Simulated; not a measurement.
# Dielectric response of KF (110) films, part 2 of 5

How well do thin rocksalt KF (110) films screen a perpendicular field?

Plane-wave DFT, PBE, built-in PAW (the session's first sound run).

So far. Step 2 (Relaxing the film, 10 atoms, units 5): The gap is 4.59 eV, with the valence edge 5.55 eV and the conduction edge 0.96 eV under the upper vacuum level.

## (3) The relaxed film, single point, 10 atoms, units 5

The film was relaxed beforehand; a single point on the relaxed positions gives its levels and potential.

input.yaml

```yaml
crystal:
  lattice:
    - [3.78302128, 0.0, 0.0]
    - [0.0, 5.35, 0.0]
    - [0.0, 0.0, 25.5660425587]
  atoms:
    - { symbol: K, position: [0.5, 0.5, 0.3520297513] }
    - { symbol: F, position: [0.5, 0.0, 0.3534457793] }
    - { symbol: K, position: [0.0, 0.0, 0.423143419] }
    - { symbol: F, position: [0.0, 0.5, 0.4222271696] }
    - { symbol: K, position: [0.5, 0.5, 0.4999999998] }
    - { symbol: F, position: [0.5, 0.0, 0.5000000003] }
    - { symbol: K, position: [0.0, 0.0, 0.5768565814] }
    - { symbol: F, position: [0.0, 0.5, 0.577772829] }
    - { symbol: K, position: [0.5, 0.5, 0.6479702494] }
    - { symbol: F, position: [0.5, 0.0, 0.646554221] }
kpoints:
  mp_grid: { grid: [8, 6, 1] }
hamiltonian:
  xc: pbe
scf:
  occupations: { method: fixed }
  convergence: { dr2_threshold: 1.0e-09 }
efield:
  axis: 3
  dipole_correction: true
  ramp_position: 0.97
  ramp_width: 0.06
output:
  eigenvalues: true
  write_potential: true
  write_density: true
  volumetric_format: npy
```

The run is started by

```console
dft run input.yaml --threads 8 --pin off --max-ram 12288MiB --backend cpu --events-out ev --progress --plain --runs-dir out
```

Numbers of over 12 decimals in the logs are rounded to 6 here.

Log:

```text
[...]
Crystal: 10 atoms, lattice volume = 517.435 Å³
Basis set: ecut = 420 eV, 10061 PW (Γ)
Bands: 50, of which v1, the nominal top of the filled ones, is band 40 counted from 1 (39 counted from 0)
Symmetry: 4 space group operations
k-points: 20 of 48
[...]
SCF iter   1: F=—  HF=-11742.989661 eV  |F-HF|=—  |Δ(HF+E_count)|=         —  Δρ=7.07e-4  dr2=3.81e-3  ethr=1.77e-3  p=0.000 e·Å  D=5.43e-9 V/Å  ΔV_dip=-0.00 eV  dr2_dipole=8.78e-14  V_vac-E_F(+/−)=5.45/5.45 eV  ⟨swp⟩=5.4  Hψ=3213  notcnv=0  defer=155
[...]
SCF iter   8: F=-11742.991895 eV  HF=-11742.991895 eV  |F-HF|=4.04e-10  |Δ(HF+E_count)|=   4.70e-9  Δρ=2.15e-7  dr2=1.99e-10  ethr=1.25e-12  p=-0.000 e·Å  D=-3.29e-9 V/Å  ΔV_dip=0.00 eV  dr2_dipole=9.28e-16  V_vac-E_F(+/−)=5.55/5.55 eV  ⟨swp⟩=23.6  Hψ=5335  notcnv=0
SCF 1 converged in 8 iterations: F = -11742.991895 eV  dr2 = 1.99e-10
[...]
SCF converged after 8 iterations
Free energy (F): -11742.991895 eV
[...]
Internal energy: -11742.991895 eV  (E = F + TS)
E sigma→0 (E₀):  -11742.991895 eV
Fermi energy:    -2.740043 eV
Dipole field:    D = 0.000000 V/Å  (p = 0.000000 e·Å, saw-weighted, corrected)
Work function:   Φ+ = 5.5534 eV   Φ− = 5.5534 eV
[...]
--- Band table (eV; the first three rows and the last of 20) ---
  k-point 0: bands = [... 36 lower, -2.9099, -2.8991, -2.7625, -2.7400, 1.8539, 1.9434, 2.8877, 3.4478, ... 6 higher]
  k-point 1: bands = [... 36 lower, -2.9888, -2.9033, -2.7683, -2.7458, 2.0124, 2.0885, 3.0458, 3.6084, ... 6 higher]
  k-point 2: bands = [... 36 lower, -2.9960, -2.9142, -2.7797, -2.7572, 2.4269, 2.4791, 3.4873, 3.9591, ... 6 higher]
  k-point 19: bands = [... 36 lower, -3.0434, -3.0029, -2.8871, -2.8811, 4.6402, 4.6426, 5.2902, 5.3686, ... 6 higher]
```

Run time: 7.2 s. Hardware: 8 threads of Arm Neoverse V2, shared host; peak memory 1.5 GiB; 55 s of CPU time.

Reading the cycles: dr2 is the Hartree energy of the density residual (eV), the measure of convergence; HF is the Harris–Foulkes estimate of the energy, which meets the free energy F at convergence.

This step gave:

- dipole along the normal: 6.34e-8 e·Å
- electron affinity, upper face: 0.9595 eV

Running mean over 1.892 Å of the planar mean; the ramp of the sawtooth is left out. Electron's electrostatic potential energy less the highest filled level against z:

z (Å), electron's electrostatic potential energy less the highest filled level (eV) and a bar:
```
      3.0       5.55 ##############################
      3.5       5.55 ##############################
      4.0       5.55 ##############################
      4.5       5.55 ##############################
      5.0       5.55 ##############################
      5.5       5.55 ##############################
      6.0       5.55 ##############################
      6.5       5.54 ##############################
      7.0       5.47 ##############################
      7.5       5.05 ###########################
      8.0       3.46 ##################
      8.5       1.58 #######
      9.0       0.87 ###
      9.5       0.54 #
     10.0       0.40 
     10.5       0.64 #
     11.0       0.81 ##
     11.5       1.03 ####
     12.0       1.04 ####
     12.5       0.82 ##
     13.0       0.80 ##
     13.5       1.02 ####
     14.0       1.05 ####
     14.5       0.83 ##
     15.0       0.67 ##
     15.5       0.41 
     16.0       0.50 #
     16.5       0.83 ###
     17.0       1.42 ######
     17.5       3.18 ################
     18.0       4.92 ##########################
     18.5       5.45 #############################
     19.0       5.53 ##############################
     19.5       5.55 ##############################
     20.0       5.55 ##############################
     20.5       5.55 ##############################
     21.0       5.55 ##############################
     21.5       5.55 ##############################
     22.0       5.55 ##############################
     22.5       5.55 ##############################
```

The gap is 4.59 eV, with the valence edge 5.55 eV and the conduction edge 0.96 eV under the upper vacuum level.

## (4) Atoms held, 10 atoms, units 5, field 0.05 V/Å

A sawtooth potential applies the field, turning back in the middle of the vacuum. With the dipole correction the typed value is the field outside the slab. The induced dipole is small, so the SCF threshold is tight.

Changes to input.yaml since step 3:

```diff
@@ -22,3 +22,3 @@
   occupations: { method: fixed }
-  convergence: { dr2_threshold: 1.0e-09 }
+  convergence: { dr2_threshold: 1.0e-10 }
 efield:
@@ -28,4 +28,4 @@
   ramp_width: 0.06
+  amplitude: 0.05
 output:
-  eigenvalues: true
   write_potential: true
```

Log:

```text
[...]
Crystal: 10 atoms, lattice volume = 517.435 Å³
Basis set: ecut = 420 eV, 10061 PW (Γ)
Bands: 50, of which v1, the nominal top of the filled ones, is band 40 counted from 1 (39 counted from 0)
Symmetry: 4 space group operations
k-points: 20 of 48
[...]
SCF iter   1: F=—  HF=-11751.026874 eV  |F-HF|=—  |Δ(HF+E_count)|=         —  Δρ=6.17e-2  dr2=2.32e1  ethr=3.10e-3  p=0.059 e·Å  D=2.07e-2 V/Å  ΔV_dip=-0.53 eV  dr2_dipole=5.69e-4  V_vac-E_F(+/−)=13.60/12.97 eV  ⟨swp⟩=6.7  Hψ=3651  notcnv=0  defer=149
[...]
SCF iter  12: F=-11742.992601 eV  HF=-11742.992601 eV  |F-HF|=3.27e-11  |Δ(HF+E_count)|=  5.62e-10  Δρ=1.42e-7  dr2=4.74e-11  ethr=1.00e-12  p=0.028 e·Å  D=9.87e-3 V/Å  ΔV_dip=-0.25 eV  dr2_dipole=2.72e-16  V_vac-E_F(+/−)=5.91/5.00 eV  ⟨swp⟩=22.1  Hψ=5199  notcnv=0
SCF 1 converged in 12 iterations: F = -11742.992601 eV  dr2 = 4.74e-11
[...]
SCF converged after 12 iterations
[...]
Free energy (F): -11742.992601 eV
[...]
Internal energy: -11742.992601 eV  (E = F + TS)
E sigma→0 (E₀):  -11742.992601 eV
Fermi energy:    -2.658720 eV
Dipole field:    D = 0.009870 V/Å  (p = 0.028223 e·Å, saw-weighted, corrected)
Work function:   not extracted (applied field tilts the vacuum); planar V_es + V_field profile in the machine report
[...]
--- Band table (eV; the first three rows and the last of 20) ---
  k-point 0: bands = [... 36 lower, -2.8436, -2.8434, -2.8163, -2.6587, 1.7252, 2.0639, 2.7773, 3.4271, ... 6 higher]
  k-point 1: bands = [... 36 lower, -2.9132, -2.8493, -2.8469, -2.6645, 1.8767, 2.2165, 2.9321, 3.6184, ... 6 higher]
  k-point 2: bands = [... 36 lower, -3.0519, -2.8607, -2.8567, -2.6759, 2.2809, 2.6186, 3.3631, 4.0169, ... 6 higher]
  k-point 19: bands = [... 36 lower, -3.1146, -2.9784, -2.9308, -2.7899, 4.5006, 4.7807, 5.1743, 5.2774, ... 6 higher]
```

Run time: 8.5 s. Hardware: 8 threads; peak memory 1.5 GiB.

This step gave:

* gap on the k-mesh: 4.384 eV
* dipole along the normal: 0.02822 e·Å

The dipole is 0.0282 e·Å, and the gap on the mesh 4.384 eV.

## (5) Single point, 10 atoms, units 5, field -0.05 V/Å

Changes to input.yaml since step 4:

```diff
@@ -28,3 +28,3 @@
   ramp_width: 0.06
-  amplitude: 0.05
+  amplitude: -0.05
 output:
```

Log:

```text
[...]
Crystal: 10 atoms, lattice volume = 517.435 Å³
Basis set: ecut = 420 eV, 10061 PW (Γ)
Bands: 50, of which v1, the nominal top of the filled ones, is band 40 counted from 1 (39 counted from 0)
Symmetry: 4 space group operations
k-points: 20 of 48
[...]
k-point 0: bands = [... 36 lower, -2.8436, -2.8434, -2.8163, -2.6587, 1.7252, 2.0639, 2.7773, 3.4271, ... 6 higher]
  k-point 1: bands = [... 36 lower, -2.9132, -2.8493, -2.8469, -2.6645, 1.8767, 2.2165, 2.9321, 3.6184, ... 6 higher]
  k-point 2: bands = [... 36 lower, -3.0519, -2.8607, -2.8567, -2.6759, 2.2809, 2.6186, 3.3631, 4.0169, ... 6 higher]
  k-point 19: bands = [... 36 lower, -3.1146, -2.9784, -2.9308, -2.7899, 4.5006, 4.7807, 5.1743, 5.2774, ... 6 higher]
[key lines of the parts left out:]
SCF converged after 12 iterations
Free energy (F): -11742.992601 eV
Fermi energy:    -2.658720 eV
Dipole field:    D = -0.009870 V/Å  (p = -0.028223 e·Å, saw-weighted, corrected)
```

Wall time 8.5 s (8 threads); peak memory 1.5 GiB; 65 s of CPU time.

The dipole is -0.0282 e·Å, and the gap on the mesh 4.384 eV.

## (6) Response with the atoms held, 10 atoms, units 5

This step: plane-wave DFT, PBE, built-in PAW; response to a field along the normal, atoms held.

The two fields give this film's response with the atoms held: the electronic part.

This step gave:

```yaml
equivalent_conductor_thickness_p_eps_0ae: 5.047 Å
distance_between_the_outer_atoms: 7.566 Å
thickness: 9.458 Å
```

Local field over the applied field, running mean. From the potentials at -0.05 and 0.05 V/Å; running mean over 1.892 Å, taken twice. Local field over applied field against z:

```csv
z (Å),local field over applied field
4.5,0.999
5.0,0.998
5.5,0.995
6.0,0.986
6.5,0.963
7.0,0.911
7.5,0.825
8.0,0.714
8.5,0.604
9.0,0.522
9.5,0.479
10.0,0.471
10.5,0.482
11.0,0.498
11.5,0.510
12.0,0.514
12.5,0.515
13.0,0.515
13.5,0.515
14.0,0.511
14.5,0.500
15.0,0.484
15.5,0.472
16.0,0.476
16.5,0.514
17.0,0.591
17.5,0.699
18.0,0.811
18.5,0.902
19.0,0.958
19.5,0.984
20.0,0.994
20.5,0.998
21.0,0.999
```

Electrons, planar mean, per unit field. Table of induced electron density by z:

```csv
z (Å),induced electron density (e/Å³ per V/Å)
4.5,2.1e-6
5.0,6.3e-6
5.5,1.9e-5
6.0,5.4e-5
6.5,1.5e-4
7.0,4.0e-4
7.5,0.00103
8.0,0.00236
8.5,0.00253
9.0,2.3e-4
9.5,-0.00150
10.0,3.5e-4
10.5,5.5e-4
11.0,-4.4e-4
11.5,-0.00164
12.0,0.00127
12.5,7.6e-4
13.0,-4.4e-4
13.5,-0.00160
14.0,0.00133
14.5,7.2e-4
15.0,-2.8e-4
15.5,-7.1e-4
16.0,0.00152
16.5,-2.9e-4
17.0,-0.00215
17.5,-0.00255
18.0,-0.00116
18.5,-4.5e-4
19.0,-1.7e-4
19.5,-6.2e-5
20.0,-2.2e-5
20.5,-7.4e-6
21.0,-2.5e-6
```

By hand: between -0.05 and 0.05 V/Å the dipole changes by 0.05645 e·Å, a slope of 0.5645 e·Å²/V. A perfect conductor of thickness t has p = ε₀AEt, so t = 180.95 × 0.5645 / 20.239 = 5.05 Å (e/ε₀ = 180.95 V·Å, A in Å²).

The induced dipole is that of a conductor 5.05 Å thick.

## (7) Relaxing in the field, 10 atoms, field 0.05 V/Å

This step: plane-wave DFT, PBE, built-in PAW.

Now the atoms may follow the field. A weak field makes forces of meV/Å to tens of meV/Å, so the force tolerance is set well below the usual one.

Changes to input.yaml since step 5:

```diff
@@ -28,3 +28,6 @@
   ramp_width: 0.06
-  amplitude: -0.05
+  amplitude: 0.05
+relax:
+  f_tol: 0.0006
+  max_steps: 70
 output:
```

Log:

```text
[...]
Crystal: 10 atoms, lattice volume = 517.435 Å³
Basis set: ecut = 420 eV, 10061 PW (Γ), exchange–correlation on 54×72×360 points (8 copies of the dense FFT grid, shifted against one another)
Bands: 50, of which v1, the nominal top of the filled ones, is band 40 counted from 1 (39 counted from 0)
Symmetry: 4 space group operations
k-points: 20 of 48
[...]
SCF iter   1: F=—  HF=-11751.028061 eV  |F-HF|=—  |Δ(HF+E_count)|=         —  Δρ=6.17e-2  dr2=2.32e1  ethr=3.10e-3  p=0.059 e·Å  D=2.07e-2 V/Å  ΔV_dip=-0.53 eV  dr2_dipole=5.69e-4  V_vac-E_F(+/−)=13.60/12.97 eV  ⟨swp⟩=6.7  Hψ=3651  notcnv=0  defer=149
[...]
SCF iter  12: F=-11742.992043 eV  HF=-11742.992043 eV  |F-HF|=2.91e-11  |Δ(HF+E_count)|=  5.77e-10  Δρ=1.44e-7  dr2=4.88e-11  ethr=1.00e-12  p=0.028 e·Å  D=9.87e-3 V/Å  ΔV_dip=-0.25 eV  dr2_dipole=3.00e-16  V_vac-E_F(+/−)=5.91/5.00 eV  ⟨swp⟩=6.0  Hψ=4737  notcnv=0
SCF 1 converged in 12 iterations: F = -11742.992043 eV  dr2 = 4.88e-11
[...]
relax step   1: F+E_penalty+E_count = -11742.99204302 eV  Δ(F+E_penalty+E_count) = +0.000e0 eV  max|allowed force component| = 3.092e-2 eV/Å  Δτ_max = 0.0000 Å  (12 SCF iters, accepted)
[...]
SCF iter   9: F=-11742.991160 eV  HF=-11742.991160 eV  |F-HF|=3.64e-12  |Δ(HF+E_count)|=  3.44e-10  Δρ=1.37e-7  dr2=2.64e-11  ethr=1.00e-12  p=0.088 e·Å  D=3.08e-2 V/Å  ΔV_dip=-0.79 eV  dr2_dipole=2.79e-13  V_vac-E_F(+/−)=5.67/5.29 eV  ⟨swp⟩=6.0  Hψ=4327  notcnv=0
SCF 2 converged in 9 iterations: F = -11742.991160 eV  dr2 = 2.64e-11
relax step   2: F+E_penalty+E_count = -11742.99115952 eV  Δ(F+E_penalty+E_count) = +8.835e-4 eV  max|allowed force component| = 4.812e-2 eV/Å  Δτ_max = 0.0221 Å  (9 SCF iters, rejected (line search))
SCF iter   1: F=—  HF=-11742.993774 eV  |F-HF|=—  |Δ(HF+E_count)|=         —  Δρ=3.89e-4  dr2=2.05e-3  ethr=2.83e-5  p=0.088 e·Å  D=3.08e-2 V/Å  ΔV_dip=-0.79 eV  dr2_dipole=7.52e-4  V_vac-E_F(+/−)=5.67/5.29 eV  ⟨swp⟩=4.4  Hψ=1786  notcnv=0  defer=160
[...]
SCF iter   9: F=-11742.992637 eV  HF=-11742.992637 eV  |F-HF|=1.82e-12  |Δ(HF+E_count)|=  8.91e-11  Δρ=9.65e-8  dr2=1.39e-11  ethr=1.00e-12  p=0.052 e·Å  D=1.81e-2 V/Å  ΔV_dip=-0.46 eV  dr2_dipole=3.84e-14  V_vac-E_F(+/−)=5.87/5.17 eV  ⟨swp⟩=6.0  Hψ=4256  notcnv=0
SCF 3 converged in 9 iterations: F = -11742.992637 eV  dr2 = 1.39e-11
relax step   3: F+E_penalty+E_count = -11742.99263687 eV  Δ(F+E_penalty+E_count) = -5.938e-4 eV  max|allowed force component| = 1.478e-3 eV/Å  Δτ_max = 0.0079 Å  (9 SCF iters, accepted)
[...]
relax step   4: F+E_penalty+E_count = -11742.99126048 eV  Δ(F+E_penalty+E_count) = +1.376e-3 eV  max|allowed force component| = 6.029e-2 eV/Å  Δτ_max = 0.0159 Å  (9 SCF iters, rejected (line search))
SCF iter   1: F=—  HF=-11742.993442 eV  |F-HF|=—  |Δ(HF+E_count)|=         —  Δρ=2.96e-4  dr2=1.29e-3  ethr=1.56e-5  p=0.073 e·Å  D=2.56e-2 V/Å  ΔV_dip=-0.65 eV  dr2_dipole=2.95e-4  V_vac-E_F(+/−)=5.77/5.26 eV  ⟨swp⟩=4.2  Hψ=2035  notcnv=0  defer=160
[...]
SCF iter   8: F=-11742.992638 eV  HF=-11742.992638 eV  |F-HF|=6.91e-11  |Δ(HF+E_count)|=  5.73e-10  Δρ=1.95e-7  dr2=9.41e-11  ethr=1.00e-12  p=0.052 e·Å  D=1.82e-2 V/Å  ΔV_dip=-0.46 eV  dr2_dipole=6.24e-13  V_vac-E_F(+/−)=5.87/5.17 eV  ⟨swp⟩=6.2  Hψ=4656  notcnv=0
SCF 5 converged in 8 iterations: F = -11742.992638 eV  dr2 = 9.41e-11
relax step   5: F+E_penalty+E_count = -11742.99263783 eV  Δ(F+E_penalty+E_count) = -9.575e-7 eV  max|allowed force component| = 1.341e-4 eV/Å  Δτ_max = 0.0006 Å  (8 SCF iters, accepted)
NSCF: frozen V_eff on 20 k-points
[...]
SCF converged after 8 iterations
[...]
Free energy (F): -11742.992638 eV
[...]
Internal energy: -11742.992638 eV  (E = F + TS)
E sigma→0 (E₀):  -11742.992638 eV
Fermi energy:    -2.726891 eV
Dipole field:    D = 0.018171 V/Å  (p = 0.051960 e·Å, saw-weighted, corrected)
Work function:   not extracted (applied field tilts the vacuum); planar V_es + V_field profile in the machine report
[...]
--- Forces (eV/Å), atoms counted from 1 ---
  atom   1  K      0.00000000     0.00000000    -0.00005899
  atom   2  F      0.00000000     0.00000000    -0.00002252
  atom   3  K      0.00000000     0.00000000     0.00003456
  atom   4  F      0.00000000     0.00000000     0.00008678
  atom   5  K      0.00000000     0.00000000    -0.00013318
  atom   6  F      0.00000000     0.00000000    -0.00000117
  atom   7  K      0.00000000     0.00000000    -0.00001740
  atom   8  F      0.00000000     0.00000000     0.00011918
  atom   9  K      0.00000000     0.00000000    -0.00006603
  atom  10  F      0.00000000     0.00000000     0.00006818
  max |Σ_I F_I| component: 9.39e-6 eV/Å
--- Band table (eV; the first three rows and the last of 20) ---
  k-point 0: bands = [... 36 lower, -2.8940, -2.8859, -2.7773, -2.7269, 1.8119, 1.9811, 2.8476, 3.4341, ... 6 higher]
  k-point 1: bands = [... 36 lower, -2.9827, -2.8979, -2.7831, -2.7326, 1.9661, 2.1307, 3.0044, 3.6210, ... 6 higher]
  k-point 2: bands = [... 36 lower, -3.0029, -2.9086, -2.7945, -2.7440, 2.3741, 2.5285, 3.4405, 4.0090, ... 6 higher]
  k-point 19: bands = [... 36 lower, -3.0558, -2.9918, -2.9117, -2.8579, 4.5901, 4.6954, 5.2536, 5.3604, ... 6 higher]
--- Relaxed structure (5 steps of the walk, 3 accepted, 0 SCFs on fresh bases) ---
  F+E_penalty+E_count = -11742.99263783 eV   max|allowed force component| = 1.341e-4 eV/Å
  atoms:
    - { symbol: K, position: [0.500000, 0.500000, 0.352291] }
    - { symbol: F, position: [0.500000, 0.0, 0.353128] }
    - { symbol: K, position: [0.0, 0.0, 0.423093] }
    - { symbol: F, position: [0.0, 0.500000, 0.422240] }
    - { symbol: K, position: [0.500000, 0.500000, 0.500259] }
    - { symbol: F, position: [0.500000, 0.0, 0.499741] }
    - { symbol: K, position: [0.0, 0.0, 0.576889] }
    - { symbol: F, position: [0.0, 0.500000, 0.577805] }
    - { symbol: K, position: [0.500000, 0.500000, 0.648258] }
    - { symbol: F, position: [0.500000, 0.0, 0.646295] }
```

Run time: 24 s. Hardware: 8 threads; peak memory 1.4 GiB.

The steps of the relaxation:

```csv
step,energy less that of the first step (eV),largest force component (eV/Å)
1,0.0000,0.0309
2,0.0009,0.0481
3,-0.0006,0.0015
4,0.0008,0.0603
5,-0.0006,0.0001
```

Relaxation steps 2, 4 were tried and not accepted.

Forces are held to the 4 operations that the run works with; a distortion that breaks them can't arise in this run.

The relaxed structure:

```xyz
10
Lattice="3.7830 0.0000 0.0000 0.0000 5.3500 0.0000 0.0000 0.0000 25.5660" Properties=species:S:1:pos:R:3
K     1.8915    2.6750    9.0067
F     1.8915    0.0000    9.0281
K     0.0000    0.0000   10.8168
F     0.0000    2.6750   10.7950
K     1.8915    2.6750   12.7897
F     1.8915    0.0000   12.7764
K     0.0000    0.0000   14.7488
F     0.0000    2.6750   14.7722
K     1.8915    2.6750   16.5734
F     1.8915    0.0000   16.5232
```

Numbers from this step:

```yaml
gap_on_the_k_mesh: 4.539 eV
dipole_along_the_normal: 0.05196 e·Å
```

The relaxation took 5 steps and lowered the energy by 5.9e-4 eV; the largest force on the free atoms ends at 1.3e-4 eV/Å.

The dipole is 0.0520 e·Å, and the gap on the mesh 4.539 eV.

## (8) Relaxing in the field, 10 atoms, field -0.05 V/Å

The opposite sign, again from the field-free geometry; the difference of the two cancels what relaxes without a field.

Changes to input.yaml since step 7:

```diff
@@ -28,3 +28,3 @@
   ramp_width: 0.06
-  amplitude: 0.05
+  amplitude: -0.05
 relax:
```

Log:

```text
[...]
Crystal: 10 atoms, lattice volume = 517.435 Å³
Basis set: ecut = 420 eV, 10061 PW (Γ), exchange–correlation on 54×72×360 points (8 copies of the dense FFT grid, shifted against one another)
Bands: 50, of which v1, the nominal top of the filled ones, is band 40 counted from 1 (39 counted from 0)
Symmetry: 4 space group operations
k-points: 20 of 48
[...]
- { symbol: F, position: [0.500000, 0.0, 0.353705] }
    - { symbol: K, position: [0.0, 0.0, 0.423111] }
    - { symbol: F, position: [0.0, 0.500000, 0.422195] }
    - { symbol: K, position: [0.500000, 0.500000, 0.499741] }
    - { symbol: F, position: [0.500000, 0.0, 0.500259] }
    - { symbol: K, position: [0.0, 0.0, 0.576907] }
    - { symbol: F, position: [0.0, 0.500000, 0.577760] }
    - { symbol: K, position: [0.500000, 0.500000, 0.647709] }
    - { symbol: F, position: [0.500000, 0.0, 0.646872] }
[key lines of the parts left out:]
SCF converged after 8 iterations
Free energy (F): -11742.992638 eV
Fermi energy:    -2.726891 eV
Dipole field:    D = -0.018171 V/Å  (p = -0.051960 e·Å, saw-weighted, corrected)
```

Run time: 24 s. Hardware: 8 threads; peak memory 1.4 GiB; 3.2 min of CPU time.

Step by step:

```csv
step,energy less that of the first step (eV),largest force component (eV/Å)
1,0.0000,0.0309
2,0.0009,0.0481
3,-0.0006,0.0015
4,0.0008,0.0603
5,-0.0006,0.0001
```

Relaxation steps 2, 4 were tried and not accepted.

The run keeps the 4 symmetry operations that it works with, so distortions that break them were not tested.

The relaxation took 5 steps and lowered the energy by 5.9e-4 eV; the largest force on the free atoms ends at 1.3e-4 eV/Å.

The dipole is -0.0520 e·Å, and the gap on the mesh 4.539 eV.

(Continued in part 3 of 5.)

[Logs are printed without paths, hosts, clocks, repeated set-up lines and the standing remarks that a program may print on its own settings, such as how far it seeks lower states.]

[Hosts, paths, dates, database ids (printed as entryN), source tags and the programs' standing remarks are cut or masked in the printed files.]

[Maps of the electrostatic potential energy from the program leave out the sawtooth potential of an applied field or a dipole correction, so their vacuum need not be flat; planar profiles and work functions include it.]
